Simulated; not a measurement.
Computed with DFT PBE, scalar-relativistic, plane waves, PAW. All cells share a 420 eV cutoff and Γ-centred k meshes spaced about 0.3 Å⁻¹ or finer (0.25 for metals, 2π included). No spin polarisation in the final relaxations.

These are static total energies at zero pressure. All come from trial cells, and lower structures may exist.

Question: These unrelaxed guesses for AlCu₆ are each relaxed within their symmetry. Order them by the energy at which they end, lowest first.
A.

```
Al Cu
1.0
     6.91100    0.00000    0.00000
    -3.45550    5.98510    0.00000
     0.00000    0.00000    4.26600
Al Cu
2 12
Direct
  0.66667 0.33333 0.75000
  0.33333 0.66667 0.25000
  0.38095 0.47619 0.75000
  0.95238 0.19048 0.75000
  0.52381 0.90476 0.75000
  0.23810 0.04762 0.75000
  0.09524 0.61905 0.75000
  0.80952 0.76191 0.75000
  0.90476 0.38095 0.25000
  0.76191 0.95238 0.25000
  0.47619 0.09524 0.25000
  0.19048 0.23810 0.25000
  0.04762 0.80952 0.25000
  0.61905 0.52381 0.25000
```

B.

```
Al Cu
1.0
     0.00000    3.57216    3.57216
     3.57216    0.00000    3.57216
     3.57216    3.57216    0.00000
Al Cu
1 6
Direct
  0.50000 0.50000 0.50000
  0.50000 0.00000 0.00000
  0.00000 0.50000 0.50000
  0.00000 0.50000 0.00000
  0.50000 0.00000 0.50000
  0.00000 0.00000 0.50000
  0.50000 0.50000 0.00000
```

C.

```
Al Cu
1.0
     4.63868    0.00000    0.00000
     0.00000    4.63868    0.00000
     0.00000    0.00000    5.18693
Al Cu
1 6
Direct
  0.50000 0.50000 0.22662
  0.73906 0.73906 0.76531
  0.26094 0.26094 0.76531
  0.26094 0.73906 0.76531
  0.73906 0.26094 0.76531
  0.50000 0.00000 0.10618
  0.00000 0.50000 0.10618
```

Answer: A (ends in P6_3/m, 0 meV/atom), B (ends in Fm-3m, 117 meV/atom), C (ends in P4/mmm, 139 meV/atom).

Cells relaxed within their symmetry can be saddle points. Some candidate types were left out of the draw beforehand, so a known form may be missing.

Timing: 6 of the runs behind this (PBE cell relaxation; inputs of 7 to 14 atoms) took 6.5 s to 2.2 min of wall time each (median 43 s), on one thread of Intel Xeon 6975P-C (Granite Rapids). Launch command: `dft run input.yaml --threads 1 --pin off --max-ram 2560MiB --backend cpu --events-out ev --progress --plain --runs-dir out`. The hosts were shared with other jobs. The program was a development build.
